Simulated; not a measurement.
Theory: DFT PBE, scalar-relativistic, plane waves, PAW. All cells share a 420 eV cutoff and Γ-centred k meshes spaced at most about 0.3 Å⁻¹ (about 0.25 or finer for metals, 2π included). No spin polarisation.

Temperature and zero-point effects are left out.

Two forms of Si₂F₃ were relaxed alike.

1.

```
Si F
1.0
     4.43823    0.00000    0.00000
    -2.21911    3.84362    0.00000
     0.00000    0.00000    3.60154
Si F
2 3
Direct
  0.33333 0.66667 0.50000
  0.66667 0.33333 0.50000
  0.33333 0.66667 0.00000
  0.66667 0.33333 0.00000
  0.00000 0.00000 0.00000
```

2.

```
Si F
1.0
     3.90874    2.25671    2.02830
    -3.90874    2.25671    2.02830
     0.00000   -4.51343    2.02830
Si F
2 3
Direct
  0.22446 0.22446 0.22446
  0.77554 0.77554 0.77554
  0.17262 0.82738 0.00000
  0.00000 0.17262 0.82738
  0.82738 0.00000 0.17262
```

Problem. Which is lower in energy, and by how much?

Solution. Cell 1 is lower, by 7 meV/atom. Cell 1 has space group P6/mmm (No. 191), 12.3 Å³/atom and no gap on its mesh; cell 2 has space group R32 (No. 155), 21.5 Å³/atom and no gap. Counting F atoms around Si (those within 1.25 times the shortest such distance or 1.15 times the sum of covalent radii, 1.27 where that leaves under three), cell 1 has Si 2 and cell 2 has Si 3. In cell 1, around Si lie 2 F at 1.80 Å; F on a site of symmetry -6m2 has 2 Si at 1.80 Å and 6 F at 2.56 Å; F on a site of symmetry 6/mmm has 6 F at 2.56 Å (long against the sum of covalent radii). In cell 2, Si is surrounded by 3 F at 1.92 Å; F has 2 Si at 1.92 Å and 2 F at 2.34 Å. Both come from invented guesses. The lowest form computed isn't among them: it has space group R-3m (No. 166), 14.9 Å³/atom and lies 247 meV/atom below the best shown.

The k mesh leaves some 4 meV/atom of noise in the energy of each metallic cell. Weakly bound directions are ill-defined at this level, which has no dispersion term (R32), and this can change margins and order among such cells. In P6/mmm, R32 an odd number of electrons in the primitive cell allows no gap without spin; a larger cell or a magnetic state could open one. A magnetic state wasn't ruled out in cells without spin, among them P6/mmm, R32. Cells relaxed within their symmetry can be saddle points. Some candidate types were left out of the draw beforehand, so a known form may be missing.
